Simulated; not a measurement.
Input

```yaml
crystal:
  lattice:
    - [0.0, 2.7590929386, 2.7590929386]
    - [2.7590929386, 0.0, 2.7590929386]
    - [2.7590929386, 2.7590929386, 0.0]
  atoms:
    - { symbol: V, position: [0.125, 0.125, 0.125] }
    - { symbol: V, position: [0.875, 0.875, 0.875] }
hamiltonian:
  xc: pbe
  pseudopotentials:
    kind: paw
    paw:
      V: "pseudopotentials/V.paw"
basis:
  ecutwfc: 420
  fft_grid_basis: typed
kpoints:
  mp_grid: { grid: [17, 17, 17], shift: [0, 0, 0] }
magnetization:
  spin_polarized: false
scf:
  occupations: { method: fermi_dirac, width: 0.1 }
output:
  stress: true
```

Output

```
Engine: dft, x86_64-unknown-linux-gnu
Pseudopotentials: kind: paw
Pseudopotential: V, paw, valence charge 13, recommended cutoff 420 eV (normal) 
Functional definition: PBE
  parameter kappa = 0.804
  parameter beta = 0.06672455060314922
  exchange = pbe_x(kappa = kappa, mu = beta*pi^2/3)
  correlation = pbe_c(beta = beta)
Crystal: 2 atoms, lattice volume = 42.008 Å³
Basis set: ecut = 420 eV, 869 PW (Γ)
Bands: 17, of which v1, the nominal top of the filled ones, is band 13 counted from 1 (12 counted from 0)
Symmetry: 48 space group operations
Space group: Fd-3m (ITA 227), of the structure as read, at distance tolerance 3.5e-5 Å
k-points: 165 of 4913
Non-local potential: V, projectors of the file, l = 0: 3, l = 1: 2, l = 2: 3, l = 3: 1
PAW form: soft (Blöchl's): semilocal exchange-correlation on the pseudo side does not see the compensation charge
PAW one-centre angular grid: V, 590 points (default); XC on 64 Gauss nodes
Initial density: superposition of atomic densities (neutral atoms: chi_scale 0, normalization atom), corrected by the library's trained network
Initial wavefunctions: pseudopotential atomic-orbital guess
Functional: x = pbe(κ = 0.804, μ = 0.2195149727645171), c = pbe(β = 0.06672455060314922)
SCF iter   1: F=—  HF=-5820.022805 eV  |F-HF|=—  |Δ(HF+E_count)|=         —  Δρ=7.39e-3  dr2=2.33e-2  ethr=1.77e-3  ⟨swp⟩=3.1  Hψ=11151  notcnv=0
SCF iter   2: F=—  HF=-5820.022395 eV  |F-HF|=—  |Δ(HF+E_count)|=   4.09e-4  Δρ=4.51e-3  dr2=1.00e-2  ethr=8.97e-5  ⟨swp⟩=1.0  Hψ=4125  notcnv=0
SCF iter   3: F=—  HF=-5820.022299 eV  |F-HF|=—  |Δ(HF+E_count)|=   9.60e-5  Δρ=8.79e-4  dr2=5.38e-4  ethr=3.85e-5  ⟨swp⟩=1.8  Hψ=3189  notcnv=0
SCF iter   4: F=—  HF=-5820.022307 eV  |F-HF|=—  |Δ(HF+E_count)|=   7.72e-6  Δρ=2.98e-4  dr2=2.21e-5  ethr=2.07e-6  ⟨swp⟩=2.0  Hψ=3368  notcnv=0
SCF iter   5: F=—  HF=-5820.022321 eV  |F-HF|=—  |Δ(HF+E_count)|=   1.38e-5  Δρ=8.80e-5  dr2=2.35e-6  ethr=8.48e-8  ⟨swp⟩=2.1  Hψ=3842  notcnv=0
SCF iter   6: F=—  HF=-5820.022322 eV  |F-HF|=—  |Δ(HF+E_count)|=   1.15e-6  Δρ=2.47e-5  dr2=1.71e-7  ethr=9.05e-9  ⟨swp⟩=2.0  Hψ=3730  notcnv=0
SCF iter   7: F=-5820.022322 eV  HF=-5820.022322 eV  |F-HF|=5.42e-9  |Δ(HF+E_count)|=  8.55e-10  Δρ=5.06e-6  dr2=1.03e-8  ethr=3.85e-10  ⟨swp⟩=3.0  Hψ=8108  notcnv=0
SCF 1 converged in 7 iterations: F = -5820.022322 eV  dr2 = 1.03e-8
SCF converged after 7 iterations
Free energy (F): -5820.022322 eV
Harris-Foulkes:  -5820.022322 eV  (|F-HF|=5.42e-9)
Internal energy: -5819.816598 eV  (E = F + TS)
E sigma→0 (E₀):  -5819.919460 eV
Entropy (-TS):   -0.205724 eV (-102.862 meV/atom)
Fermi energy:    9.456188 eV
--- Per-component energies (eV) ---
  E_band       = -467.169882
  E_kinetic    = 668.970658
  E_local      = -2765.176352  (includes V_loc(G=0)·N_el)
  E_nonlocal   = -80.139447
  E_hartree    = 1218.688696
  E_xc         = -255.526250
  E_vxc        = -323.526021  (∫ρ·V_xc dr)
  E_paw        = -2231.036869  (= ΣΔE_a)
  E_vpaw       = -404.670042  (= ΣTr[D̂ρ^β])
  E_aug_tail   = 0.000539  (compensation charges beyond the density's cutoff)
  E_ewald      = -2375.597573
  E_smearing   = -0.205724  (= −TS)
  E_closure    = -0.000000  (closes the sum)
  Σ components = -5820.022322   (vs F -5820.022322, Δ=0.00e0)
--- Stress (GPa, compression-positive) ---
       -5.624528       0.000000      -0.000000
        0.000000      -5.624528       0.000000
        0.000000      -0.000000      -5.624528
  P = ⅓ Tr σ = -5.6245 GPa (-56.245 kbar)
```

The PBE equation of state behind this (2 atoms in its input) took 6.4 s of wall time on one thread (processor not recorded). The program was a development build.
